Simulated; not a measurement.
Theory: DFT PBE, scalar-relativistic, plane waves, PAW. Several structures of SiHg were relaxed, and the powder pattern of one of them was computed from 10° to 70° in 2θ (λ = 1.5406 Å; lines under 1 % are left out).

Cu Kα1 powder pattern (kinematic, no thermal factors).
```
2θ (°)  relative intensity
 25.81                  69
 36.83                 100
 45.52                  21
 53.06                  18
 59.92                  29
 66.33                  37
```

**Question.** Which structure gives it?
A. Space group Fm-3m (No. 225), cubic, a = 5.535 Å. Around Si lie 6 Hg at 2.77 Å; around Hg lie 6 Si at 2.77 Å.
B. Space group Cmcm (No. 63), orthorhombic, a = 4.878 Å, b = 10.089 Å, c = 3.831 Å. Si is surrounded by 2 Si at 2.38 Å and 2 Hg at 2.59 Å; around Hg lie 2 Si at 2.59 Å.
C. Space group Pm-3m (No. 221), cubic, a = 3.449 Å. Si has 8 Hg at 2.99 Å and 6 Si at 3.45 Å; Hg has 8 Si at 2.99 Å and 6 Hg at 3.45 Å.

**Answer.** C. Its strongest line, at 2θ = 36.83°, has d = λ/(2 sin θ) = 2.439 Å and is the (1 1 0) reflection of the conventional Pm-3m cell with a = 3.449 Å. The others have their strongest lines at 27.9° (A); 29.2° (B).

The cells needn't be stable.
